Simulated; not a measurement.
Method: DFT PBE, scalar-relativistic, plane waves, PAW. All cells share a 420 eV cutoff and Γ-centred k meshes spaced about 0.3 Å⁻¹ or finer (0.25 for metals, 2π included). No spin polarisation.

These are static total energies at zero pressure.

Two forms of Nb₄Al₂F were relaxed alike.

1.

```cif
data_structure
_symmetry_space_group_name_H-M 'P-3m1'
_symmetry_Int_Tables_number 164
_cell_length_a 2.8970
_cell_length_b 2.8970
_cell_length_c 15.6799
_cell_angle_alpha 90.000
_cell_angle_beta 90.000
_cell_angle_gamma 120.000
_cell_volume 113.97
loop_
_atom_site_label
_atom_site_type_symbol
_atom_site_symmetry_multiplicity
_atom_site_Wyckoff_symbol
_atom_site_fract_x
_atom_site_fract_y
_atom_site_fract_z
_atom_site_occupancy
Al1 Al 2 d 0.33333 0.66667 0.73178 1
Nb1 Nb 2 d 0.66667 0.33333 0.87728 1
Nb2 Nb 2 d 0.66667 0.33333 0.58245 1
F1 F 1 a 0.00000 0.00000 0.00000 1
```

2.

```cif
data_structure
_symmetry_space_group_name_H-M 'P-4m2'
_symmetry_Int_Tables_number 115
_cell_length_a 3.8344
_cell_length_b 3.8344
_cell_length_c 7.9159
_cell_angle_alpha 90.000
_cell_angle_beta 90.000
_cell_angle_gamma 90.000
_cell_volume 116.39
loop_
_atom_site_label
_atom_site_type_symbol
_atom_site_symmetry_multiplicity
_atom_site_Wyckoff_symbol
_atom_site_fract_x
_atom_site_fract_y
_atom_site_fract_z
_atom_site_occupancy
Al1 Al 2 g 0.50000 0.00000 0.24705 1
Nb1 Nb 2 g 0.50000 0.00000 0.84348 1
Nb2 Nb 1 c 0.50000 0.50000 0.50000 1
Nb3 Nb 1 d 0.00000 0.00000 0.50000 1
F1 F 1 b 0.50000 0.50000 0.00000 1
```

**Question.** Which would you expect to be lower, and how large is the difference?

**Answer.** Cell 1 is lower, by 110 meV/atom. Cell 1 has space group P-3m1 (No. 164), 16.3 Å³/atom and no gap on its mesh; cell 2 has space group P-4m2 (No. 115), 16.6 Å³/atom and no gap. Counting Al or Nb atoms around F (for each partner element, those within 1.25 times its shortest distance or 1.15 times the sum of covalent radii, where it is the nearest in units of that sum or under 1.3), cell 1 has F 6 and cell 2 has F 4. Both come from trial cells of a structure search, whose lowest cell (Fmmm, 16.7 Å³/atom) lies 145 meV/atom below the lower of the two.

A magnetic state wasn't ruled out in cells without spin, among them P-3m1, P-4m2. Cells relaxed within their symmetry can be saddle points. Some types were kept out of the candidates beforehand, so the set may lack a known form.

Time and hardware: 3 of the runs behind this (PBE cell relaxation; inputs of 7 atoms) needed 21 s to 3.6 min of wall time each, on one thread of AMD EPYC 9R45 (Zen 5). Launch command: `dft run input.yaml --threads 1 --pin off --max-ram 2560MiB --backend cpu --events-out ev --progress --plain --runs-dir out`. The hosts were shared with other jobs. The program was a development build.
